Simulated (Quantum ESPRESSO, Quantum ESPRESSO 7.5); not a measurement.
# 2H-WSe2, 1 layer: solver and mixing choices

Wanted: time, iterations and memory of 2H-WSe2, 1 layer by eigensolver and mixing.

Program: Quantum ESPRESSO 7.5. Level of theory: plane-wave DFT, PBE, SG15 norm-conserving pseudopotentials. Results are calculated unless marked as measured.

## (1) The starting structure

The cell holds 3 atoms: 2 Se and 1 W. Cell: a = 3.320 Å, b = 3.320 Å, c = 20.740 Å, α = 90.0°, β = 90.0°, γ = 120.0°. It derives from WSe2. Vacuum lies along c.

## (2) SCF with pw.x: david, local-TF mixing, beta 0.4, history 8

The first run is the reference of the series.

Input file c0.in:

```
&control
  prefix = 'c0'
  outdir = './out'
  pseudo_dir = './pseudo'
  calculation = 'scf'
  tprnfor = .true.
/
&system
  ibrav = 0
  nat = 3
  ntyp = 2
  ecutwfc = 60
  ecutrho = 240
  occupations = 'smearing'
  smearing = 'fd'
  degauss = 0.004
  assume_isolated = 'esm'
  esm_bc = 'bc1'
/
&electrons
  conv_thr = 1e-07
  mixing_beta = 0.4
  electron_maxstep = 80
  mixing_mode = 'local-TF'
  diagonalization = 'david'
  mixing_ndim = 8
/
ATOMIC_SPECIES
  Se  78.9710  Se_ONCV_PBE-1.2.upf
  W   183.8400  W_ONCV_PBE-1.2.upf
CELL_PARAMETERS angstrom
  3.32000000000000 0.00000000000000 0.00000000000000
  -1.66000000000000 2.87520434056434 0.00000000000000
  0.00000000000000 0.00000000000000 20.74034793390490
ATOMIC_POSITIONS crystal
  Se  0.333333333333 0.666666666667 -0.090170809714
  W   0.000000000000 0.000000000000 0.000000000000
  Se  0.333333333333 0.666666666667 0.090170809714
K_POINTS automatic
  12 12 1 0 0 0
```

The run is started by

```console
> OMP_NUM_THREADS=1 mpirun -n 4 pw.x -nk 4 -in c0.in > c0.out
```

Log:

```text
Program PWSCF v.7.5 starts
[citation notice left out]

     Parallel version (MPI & OpenMP), running on       4 processor cores
     Number of MPI processes:                 4
     Threads/MPI process:                     1

     MPI processes distributed on     1 nodes
[...]
Current dimensions of program PWSCF are:
     Max number of different atomic species (ntypx) = 10
     Max number of k-points (npk) =  40000
     Max angular momentum in pseudopotentials (lmaxx) =  4
     Message from routine setup:
     using ibrav=0 with symmetry is DISCOURAGED, use correct ibrav instead

     K-points division:     npool     =       4
     Subspace diagonalization in iterative solution of the eigenvalue problem:
     a serial algorithm will be used

     G-vector sticks info
     --------------------
     sticks:   dense  smooth     PW     G-vecs:    dense   smooth      PW
     Sum         649     649    199                84013    84013   13503

     Using Slab Decomposition

     bravais-lattice index     =            0
     lattice parameter (alat)  =       6.2739  a.u.
     unit-cell volume          =    1336.0399 (a.u.)^3
     number of atoms/cell      =            3
     number of atomic types    =            2
     number of electrons       =        40.00
     number of Kohn-Sham states=           24
     kinetic-energy cutoff     =      60.0000  Ry
     charge density cutoff     =     240.0000  Ry
     scf convergence threshold =      1.0E-07
     mixing beta               =       0.4000
     number of iterations used =            8  local-TF  mixing
     Exchange-correlation= PBE
                           (   1   4   3   4   0   0   0)

     Effective Screening Medium Method
     =================================
     Boundary Conditions: Vacuum-Slab-Vacuum
     total charge in unit cell        =   0.0000
     grid points for fit at edges     =        4

     celldm(1)=   6.273891  celldm(2)=   0.000000  celldm(3)=   0.000000
     celldm(4)=   0.000000  celldm(5)=   0.000000  celldm(6)=   0.000000

     crystal axes: (cart. coord. in units of alat)
               a(1) = (   1.000000   0.000000   0.000000 )
               a(2) = (  -0.500000   0.866025   0.000000 )
               a(3) = (   0.000000   0.000000   6.247093 )

     reciprocal axes: (cart. coord. in units 2 pi/alat)
               b(1) = (  1.000000  0.577350 -0.000000 )
               b(2) = (  0.000000  1.154701  0.000000 )
               b(3) = (  0.000000 -0.000000  0.160074 )

     PseudoPot. # 1 for Se read from file:
     ./pseudo/Se_ONCV_PBE-1.2.upf
     Pseudo is Norm-conserving, Zval =  6.0
     Generated using ONCVPSP code by D. R. Hamann
     Using radial grid of  602 points,  6 beta functions with:
                l(1) =   0
                l(2) =   0
                l(3) =   1
                l(4) =   1
                l(5) =   2
                l(6) =   2

     PseudoPot. # 2 for W  read from file:
     ./pseudo/W_ONCV_PBE-1.2.upf
     Pseudo is Norm-conserving, Zval = 28.0
     Generated using ONCVPSP code by D. R. Hamann
     Using radial grid of  602 points,  8 beta functions with:
                l(1) =   0
                l(2) =   0
                l(3) =   1
                l(4) =   1
                l(5) =   2
                l(6) =   2
                l(7) =   3
                l(8) =   3

     atomic species   valence    mass     pseudopotential
     Se                6.00    78.97100     Se( 1.00)
     W                28.00   183.84000     W ( 1.00)

     12 Sym. Ops. (no inversion) found

   Cartesian axes

     site n.     atom                  positions (alat units)
         1        Se     tau(   1) = (  -0.0000000   0.5773503  -0.5633054  )
         2        W      tau(   2) = (   0.0000000   0.0000000   0.0000000  )
         3        Se     tau(   3) = (  -0.0000000   0.5773503   0.5633054  )

     number of k points=    19  Fermi-Dirac smearing, width (Ry)=  0.0040
                       cart. coord. in units 2pi/alat
        k(    1) = (   0.0000000   0.0000000   0.0000000), wk =   0.0138889
        k(    2) = (   0.0000000   0.0962250   0.0000000), wk =   0.0833333
        k(    3) = (   0.0000000   0.1924501   0.0000000), wk =   0.0833333
        k(    4) = (   0.0000000   0.2886751   0.0000000), wk =   0.0833333
        k(    5) = (   0.0000000   0.3849002   0.0000000), wk =   0.0833333
        k(    6) = (   0.0000000   0.4811252   0.0000000), wk =   0.0833333
        k(    7) = (   0.0000000  -0.5773503   0.0000000), wk =   0.0416667
        k(    8) = (   0.0833333   0.1443376   0.0000000), wk =   0.0833333
        k(    9) = (   0.0833333   0.2405626   0.0000000), wk =   0.1666667
        k(   10) = (   0.0833333   0.3367877   0.0000000), wk =   0.1666667
[...]
k(   19) = (   0.3333333   0.5773503   0.0000000), wk =   0.0277778

     Dense  grid:    84013 G-vectors     FFT dimensions: (  32,  32, 200)

     Estimated max dynamical RAM per process >     127.63 MB

     Estimated total dynamical RAM >     448.97 MB

     Initial potential from superposition of free atoms

     starting charge      39.8971, renormalised to      40.0000

     negative rho (up, down):  1.640E-04 0.000E+00
     Starting wfcs are random

     total cpu time spent up to now is        0.7 secs

     per-process dynamical memory:    71.8 Mb

     Self-consistent Calculation

     iteration #  1     ecut=    60.00 Ry     beta= 0.40
     Davidson diagonalization with overlap
     c_bands:  1 eigenvalues not converged
     c_bands:  2 eigenvalues not converged
     ethr =  1.00E-02,  avg # of iterations = 39.2

     negative rho (up, down):  1.647E-04 0.000E+00

     total cpu time spent up to now is       18.7 secs

     total energy              =    -581.24905426 Ry
     estimated scf accuracy    <       0.47730270 Ry

     iteration #  2     ecut=    60.00 Ry     beta= 0.40
[...]
c_bands:  2 eigenvalues not converged
     c_bands:  2 eigenvalues not converged
     c_bands:  1 eigenvalues not converged
     c_bands:  1 eigenvalues not converged
[...]
negative rho (up, down):  4.690E-05 0.000E+00

[...]
total energy              =    -581.79369825 Ry
     estimated scf accuracy    <       0.05913633 Ry

     iteration #  3     ecut=    60.00 Ry     beta= 0.40
[...]
c_bands:  2 eigenvalues not converged
     c_bands:  1 eigenvalues not converged
     c_bands:  1 eigenvalues not converged
     c_bands:  1 eigenvalues not converged
     c_bands:  3 eigenvalues not converged
[...]
total energy              =    -581.86374792 Ry
     estimated scf accuracy    <       0.02480762 Ry

     iteration #  4     ecut=    60.00 Ry     beta= 0.40
[...]
c_bands:  1 eigenvalues not converged
[...]
negative rho (up, down):  7.465E-05 0.000E+00

[...]
total energy              =    -581.86198108 Ry
     estimated scf accuracy    <       0.01198200 Ry

     iteration #  5     ecut=    60.00 Ry     beta= 0.40
[...]
total energy              =    -581.86680913 Ry
     estimated scf accuracy    <       0.00532309 Ry

     iteration #  6     ecut=    60.00 Ry     beta= 0.40
[...]
total energy              =    -581.86775238 Ry
     estimated scf accuracy    <       0.00166185 Ry

     iteration #  7     ecut=    60.00 Ry     beta= 0.40
[...]
total energy              =    -581.86851333 Ry
     estimated scf accuracy    <       0.00088547 Ry

     iteration #  8     ecut=    60.00 Ry     beta= 0.40
[...]
total energy              =    -581.86841742 Ry
     estimated scf accuracy    <       0.00070240 Ry

     iteration #  9     ecut=    60.00 Ry     beta= 0.40
[...]
total energy              =    -581.86854850 Ry
     estimated scf accuracy    <       0.00049581 Ry

     iteration # 10     ecut=    60.00 Ry     beta= 0.40
[...]
negative rho (up, down):  8.694E-05 0.000E+00

[...]
total energy              =    -581.86794603 Ry
     estimated scf accuracy    <       0.00061377 Ry

     iteration # 11     ecut=    60.00 Ry     beta= 0.40
[...]
negative rho (up, down):  4.798E-04 0.000E+00

[...]
total energy              =    -581.86789874 Ry
     estimated scf accuracy    <       0.00040035 Ry

     iteration # 12     ecut=    60.00 Ry     beta= 0.40
[...]
negative rho (up, down):  1.365E-04 0.000E+00

[...]
total energy              =    -581.86787446 Ry
     estimated scf accuracy    <       0.00013564 Ry

     iteration # 13     ecut=    60.00 Ry     beta= 0.40
[...]
negative rho (up, down):  1.957E-04 0.000E+00

[...]
total energy              =    -581.86794315 Ry
     estimated scf accuracy    <       0.00005912 Ry

     iteration # 14     ecut=    60.00 Ry     beta= 0.40
[...]
negative rho (up, down):  1.145E-04 0.000E+00

[...]
total energy              =    -581.86789330 Ry
     estimated scf accuracy    <       0.00008303 Ry

     iteration # 15     ecut=    60.00 Ry     beta= 0.40
[...]
negative rho (up, down):  9.354E-05 0.000E+00

[...]
total energy              =    -581.86784017 Ry
     estimated scf accuracy    <       0.00002020 Ry

     iteration # 16     ecut=    60.00 Ry     beta= 0.40
[...]
negative rho (up, down):  2.260E-05 0.000E+00

[...]
total energy              =    -581.86785314 Ry
     estimated scf accuracy    <       0.00000352 Ry

     iteration # 17     ecut=    60.00 Ry     beta= 0.40
[...]
negative rho (up, down):  4.246E-05 0.000E+00

[...]
total energy              =    -581.86785502 Ry
     estimated scf accuracy    <       0.00000281 Ry

     iteration # 18     ecut=    60.00 Ry     beta= 0.40
[...]
negative rho (up, down):  5.239E-05 0.000E+00

[...]
total energy              =    -581.86783508 Ry
     estimated scf accuracy    <       0.00000420 Ry

     iteration # 19     ecut=    60.00 Ry     beta= 0.40
[...]
negative rho (up, down):  2.832E-05 0.000E+00

[...]
total energy              =    -581.86782824 Ry
     estimated scf accuracy    <       0.00000125 Ry

     iteration # 20     ecut=    60.00 Ry     beta= 0.40
[...]
negative rho (up, down):  2.354E-05 0.000E+00

[...]
total energy              =    -581.86782225 Ry
     estimated scf accuracy    <       0.00000040 Ry

     iteration # 21     ecut=    60.00 Ry     beta= 0.40
[...]
End of self-consistent calculation

          k = 0.0000 0.0000 0.0000 ( 10531 PWs)   bands (ev):

   -79.2045 -43.3954 -43.2401 -43.2401 -33.3277 -33.3277 -33.3117 -33.3117
   -33.3027 -33.2857 -33.2758 -19.0898 -18.3472 -10.8404  -7.4846  -6.4425
    -6.4425  -5.7584  -5.5003  -5.5003  -2.3378  -2.3374  -2.2082  -2.2081

          k = 0.0000 0.0962 0.0000 ( 10535 PWs)   bands (ev):

   -79.2039 -43.3933 -43.2528 -43.2431 -33.3277 -33.3275 -33.3120 -33.3118
   -33.3026 -33.2854 -33.2762 -18.9958 -18.2854 -10.7043  -7.5557  -6.7586
    -6.3495  -5.7388  -5.6670  -5.6613  -2.8085  -2.4706  -2.4459  -2.0850

          k = 0.0000 0.1925 0.0000 ( 10473 PWs)   bands (ev):

   -79.2024 -43.3876 -43.2873 -43.2515 -33.3278 -33.3270 -33.3127 -33.3120
   -33.3022 -33.2844 -33.2775 -18.7255 -18.1082 -10.3226  -7.7750  -7.5501
    -6.1946  -6.0998  -6.0565  -5.7557  -3.4264  -2.7117  -2.6813  -1.8281

          k = 0.0000 0.2887 0.0000 ( 10479 PWs)   bands (ev):

   -79.2004 -43.3797 -43.3341 -43.2629 -33.3279 -33.3264 -33.3136 -33.3122
   -33.3016 -33.2830 -33.2792 -18.3164 -17.8426  -9.8065  -8.5174  -8.2248
    -6.8418  -6.4907  -5.9418  -5.7862  -3.5957  -2.8552  -2.5721  -1.6033

          k = 0.0000 0.3849 0.0000 ( 10480 PWs)   bands (ev):

   -79.1983 -43.3805 -43.3718 -43.2743 -33.3280 -33.3258 -33.3145 -33.3125
   -33.3009 -33.2817 -33.2809 -17.8432 -17.5416  -9.7740  -8.9883  -8.9209
    -7.2031  -6.8556  -6.1250  -5.5460  -3.3030  -2.8138  -2.2344  -1.4711

          k = 0.0000 0.4811 0.0000 ( 10506 PWs)   bands (ev):

   -79.1968 -43.4143 -43.3660 -43.2826 -33.3281 -33.3253 -33.3152 -33.3127
   -33.3005 -33.2821 -33.2807 -17.4354 -17.2911 -10.4278  -9.5297  -8.7566
    -7.3400  -7.0927  -6.0523  -5.4438  -2.8293  -2.6005  -1.9254  -1.4139

[...]
the Fermi energy is    -4.3885 ev

!    total energy              =    -581.86782160 Ry
     estimated scf accuracy    <       0.00000005 Ry
     smearing contrib. (-TS)   =      -0.00000025 Ry
     internal energy E=F+TS    =    -581.86782135 Ry

     The total energy is F=E-TS. E is the sum of the following terms:
     one-electron contribution =    1172.66277678 Ry
     hartree contribution      =    -592.38069376 Ry
     xc contribution           =     -50.61172289 Ry
     ewald contribution        =   -1111.53818148 Ry

     convergence has been achieved in  21 iterations

     Forces acting on atoms (cartesian axes, Ry/au):

     atom    1 type  1   force =    -0.00000000   -0.00000000    0.09672198
     atom    2 type  2   force =     0.00000000   -0.00000000    0.00000000
     atom    3 type  1   force =     0.00000000    0.00000000   -0.09672198

     Total force =     0.136786     Total SCF correction =     0.000468

[...]
=------------------------------------------------------------------------------=
   JOB DONE.
=------------------------------------------------------------------------------=
[...]
```

The job ended after 72 s (4 MPI ranks of Arm Neoverse V2, shared host; peak memory 0.51 GiB).

Numbers from this step:

* free energy: -7916.7150 eV
* Fermi energy: -4.388 eV
* valence top, on the run's zero: -4.905 eV
* conduction bottom, on the run's zero: -3.813 eV
* gap by band count: 1.092 eV
* vacuum line at the lower end of the cell, over the valence top: 4.905 eV
* vacuum line at the upper end of the cell, over the valence top: 4.905 eV

Electrostatic potential energy of an electron; zero at the highest filled level of the SCF mesh. Table of potential energy, planar mean by z:

```
z (Å)  potential energy, planar mean (eV)
-10.0                                4.90
 -9.5                                4.90
 -9.0                                4.90
 -8.5                                4.90
 -8.0                                4.90
 -7.5                                4.90
 -7.0                                4.90
 -6.5                                4.90
 -6.0                                4.90
 -5.5                                4.90
 -5.0                                4.90
 -4.5                                4.88
 -4.0                                4.82
 -3.5                                4.51
 -3.0                                3.14
 -2.5                               -2.91
 -2.0                               -16.3
 -1.5                               -10.7
 -1.0                               -2.93
 -0.5                               -10.3
  0.0                               -22.8
  0.5                               -10.3
  1.0                               -2.93
  1.5                               -10.7
  2.0                               -16.3
  2.5                               -2.91
  3.0                                3.14
  3.5                                4.51
  4.0                                4.82
  4.5                                4.88
  5.0                                4.90
  5.5                                4.90
  6.0                                4.90
  6.5                                4.90
  7.0                                4.90
  7.5                                4.90
  8.0                                4.90
  8.5                                4.90
  9.0                                4.90
  9.5                                4.90
 10.0                                4.90
```

The program's own clock; routines nest. Time by routine:

```
     routine  wall time (s)  calls
       PWSCF          71.37      1
   electrons          70.36      1
     c_bands          54.24     21
     cegterg           47.8    110
       h_psi          36.64   1026
    vloc_psi          29.38   1026
        fftw          28.54  26534
     mix_rho          10.69     21
        ffts           6.44   2307
    sum_band           3.79     21
  add_vuspsi           3.62   1026
      calbec           3.61   1046
h_psi:calbec           3.48   1026
    v_of_rho           1.47     22
```

The vacuum levels are read from the outermost 0.7 Å of the cell on either side.

The run needed 21 iterations to bring the estimated error under 1e-07 Ry; the largest force on any atom, held or free, is 2.49 eV/Å, so this geometry is far from relaxed and its levels are not those of the real material.

Inside the slab this potential holds the local part of the pseudopotentials, which can be repulsive at the nuclei; only its value in the vacuum has a meaning of its own.

## (3) Self-consistent run: david, plain mixing, beta 0.4, history 8

c1.in is the input of step 2 with these lines changed:

```diff
@@ -1,3 +1,3 @@
 &control
-  prefix = 'c0'
+  prefix = 'c1'
   outdir = './out'
@@ -23,3 +23,3 @@
   electron_maxstep = 80
-  mixing_mode = 'local-TF'
+  mixing_mode = 'plain'
   diagonalization = 'david'
```

The run is started by

```console
> OMP_NUM_THREADS=1 mpirun -n 4 pw.x -nk 4 -in c1.in > c1.out
```

Log:

```text
[banner, memory and clock lines left out]
Program PWSCF v.7.5 starts
[...]
Message from routine setup:
[...]
number of electrons       =        40.00
     number of Kohn-Sham states=           24
     kinetic-energy cutoff     =      60.0000  Ry
     charge density cutoff     =     240.0000  Ry
[...]
number of k points=    19  Fermi-Dirac smearing, width (Ry)=  0.0040
[...]
Dense  grid:    84013 G-vectors     FFT dimensions: (  32,  32, 200)
[...]
negative rho (up, down):  1.640E-04 0.000E+00
     Starting wfcs are random
[...]
estimated scf accuracy    <       0.47730270 Ry
[...]
estimated scf accuracy    <       2.94150067 Ry
[...]
estimated scf accuracy    <       0.18280199 Ry
[...]
estimated scf accuracy    <       0.02643588 Ry
[...]
estimated scf accuracy    <       0.00334902 Ry
[...]
estimated scf accuracy    <       0.00631723 Ry
[...]
estimated scf accuracy    <       0.00333759 Ry
[...]
estimated scf accuracy    <       0.00059931 Ry
[...]
negative rho (up, down):  1.361E-06 0.000E+00
[...]
estimated scf accuracy    <       0.00120129 Ry
[...]
estimated scf accuracy    <       0.00134123 Ry
[...]
estimated scf accuracy    <       0.00092924 Ry
[...]
estimated scf accuracy    <       0.00062857 Ry
[...]
estimated scf accuracy    <       0.00067502 Ry
[...]
estimated scf accuracy    <       0.00077805 Ry
[...]
estimated scf accuracy    <       0.00068846 Ry
[...]
estimated scf accuracy    <       0.00002706 Ry
[...]
estimated scf accuracy    <       0.00007048 Ry
[...]
estimated scf accuracy    <       0.00016293 Ry
[...]
estimated scf accuracy    <       0.00003630 Ry
[...]
estimated scf accuracy    <       0.00000127 Ry
[...]
estimated scf accuracy    <       0.00013143 Ry
[...]
estimated scf accuracy    <       0.00003257 Ry
[...]
negative rho (up, down):  3.058E-08 0.000E+00
[...]
estimated scf accuracy    <       0.00001790 Ry
[...]
estimated scf accuracy    <       0.00001761 Ry
[...]
estimated scf accuracy    <       0.00001121 Ry
[...]
negative rho (up, down):  3.518E-06 0.000E+00
[...]
estimated scf accuracy    <       0.00000075 Ry
[...]
the Fermi energy is    -4.3883 ev
!    total energy              =    -581.86782158 Ry
     estimated scf accuracy    <       0.00000004 Ry
     smearing contrib. (-TS)   =      -0.00000025 Ry
     internal energy E=F+TS    =    -581.86782133 Ry
[...]
one-electron contribution =    1172.66289620 Ry
     hartree contribution      =    -592.38119647 Ry
     xc contribution           =     -50.61133959 Ry
     ewald contribution        =   -1111.53818148 Ry
     convergence has been achieved in  27 iterations
[...]
Total force =     0.137421     Total SCF correction =     0.000522
[...]
```

Run time: 76 s. Hardware: 4 MPI ranks; peak memory 0.51 GiB; 5 min of CPU time.

This step gave:

| Item | Value |
| --- | --- |
| valence top, on the run's zero | -4.904 eV |
| gap by band count | 1.091 eV |
| vacuum line at the lower end of the cell, over the valence top | 4.904 eV |
| vacuum line at the upper end of the cell, over the valence top | 4.904 eV |

The program's own clock; routines nest. Time by routine:

```
     routine  wall time (s)  calls
       PWSCF          75.14      1
   electrons          74.14      1
     c_bands           66.9     27
     cegterg          60.68    140
       h_psi          46.65   1204
    vloc_psi          37.48   1204
        fftw           36.4  33746
    sum_band           4.98     27
  add_vuspsi           4.57   1204
      calbec           4.53   1224
h_psi:calbec           4.41   1204
    v_of_rho            1.7     28
   init_us_2           1.02    280
         fft            0.8    281
```

Counted from each run's own zero (the valence top), the vacuum level differs from the first run's by -0 meV.

(Part 1 of 3 ends here.)

[Logs are printed without paths, hosts, clocks, repeated set-up lines and the standing remarks that a program may print on its own settings, such as how far it seeks lower states.]

[Hosts, paths, dates, database ids (printed as entryN), source tags and the programs' standing remarks are cut or masked in the printed files.]

[Maps of the electrostatic potential energy from the unnamed code leave out the sawtooth potential of an applied field or a dipole correction, so their vacuum need not be flat; planar profiles and work functions include it.]
